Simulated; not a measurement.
GeSe₂ built on the CdI2 prototype, relaxed with r2SCAN+rVV10, was run under altered settings. All numbers are computed, without spin polarisation but where a row says otherwise.

```yaml
crystal:
  lattice:
    - [3.59832, 0.00000, 0.00000]
    - [-1.79916, 3.11624, 0.00000]
    - [0.00000, 0.00000, 6.14616]
  atoms:
    - { symbol: Ge, position: [0.00000, 0.00000, 0.00000] }
    - { symbol: Se, position: [0.33333, 0.66667, 0.24238] }
    - { symbol: Se, position: [0.66667, 0.33333, 0.75762] }
```

The base run's other keys:
```yaml
kpoints:
  mp_grid: { grid: [6, 6, 2] }
hamiltonian:
  xc: hse06
scf:
  occupations: { method: fermi_dirac, width: 0.02 }
  n_extra_bands: 4
```

It takes 21 iterations with 1305 plane waves at 420 eV and 14 k points, and leaves a mean stress of -0.15 GPa. The gap over this mesh is 0.447 eV.

Outcomes, with energy and stress as changes against the base:
```csv
setting,outcome,ΔF (meV/atom),Δ mean stress (GPa),gap on the mesh (eV),iterations
scf.exx.ecutfock_ratio: 2,converged,0.0,0.0,0.447,21
"PBE hybrid, exx coeff 0.1, omega 0.5 1/Å","converged, warned",–,+2.4,none,20
hamiltonian.xc: cam_b3lyp,converged,–,+0.6,2.753,35
"PBE hybrid, exx coeff 0.5, omega 0.1 1/Å",converged,–,-3.5,1.696,31
scf.max_iter: 5,not converged,–,–,–,5
```
A dash marks a value that wasn't obtained or can't be compared. Stress is positive in compression. The base's mesh is coarse for a hybrid, so its own values aren't converged.

- PBE hybrid, exx coeff 0.1, omega 0.5 1/Å. That is 10 % exact exchange, screened with ω = 0.5 1/Å, against HSE06's 25 % screened at 0.208 1/Å. The mean stress moves by +2.4 GPa and the gap on the mesh by -0.453 eV (no gap is left). Totals of different functionals aren't comparable. Warned: filled band counts differ across k points.
- hamiltonian.xc: cam_b3lyp. The mean stress moves by +0.6 GPa and the gap on the mesh by +2.306 eV (to 2.753). It's another functional on the same cell, so totals aren't comparable.
- PBE hybrid, exx coeff 0.5, omega 0.1 1/Å. That is 50 % exact exchange, screened with ω = 0.1 1/Å, against HSE06's 25 % screened at 0.208 1/Å. The mean stress moves by -3.5 GPa and the gap on the mesh by +1.249 eV (to 1.696). Totals of different functionals aren't comparable. The program warns that on this mesh the truncation of the exchange isn't bounded, so part of the change can be an error of the mesh.
- scf.max_iter: 5. No converged result was reached. It stopped after 5 iterations; the base needs 21. Nothing that it printed is a property of the solid. Error: did not converge after 5 iterations: dr2 = 4.66e-7 (threshold 1.00e-7), under the density mixer `msr1`, which `scf.mixing.algorithm: auto` chose by the deck's other keys (type `scf.mixing.algorithm: msr1` to keep it); this SCF is the semilocal warm-up of a hybrid solve, ahead of its exchange loop […]

Within 1 meV an atom, 0.1 GPa and 0.005 eV of the base stay: scf.exx.ecutfock_ratio: 2.

The runs are scalar-relativistic, without spin-orbit coupling.

The stress of a hybrid is loosely converged in these runs.

The meshes of the hybrids are coarse, so their gaps aren't converged to the digits shown.

Timing: 6 timed runs behind this (inputs of 3 atoms; 1 unconverged or failed) lasted 3.5 to 47 s of wall time each (median 36 s), on 4 threads (processor not recorded). Of these: HSE06 single point, 35 s. Launch command: `dft run input.yaml --threads 4 --pin off --max-ram 3686MiB --backend cpu --events-out ev --progress --plain --runs-dir out`. The program was a development build.
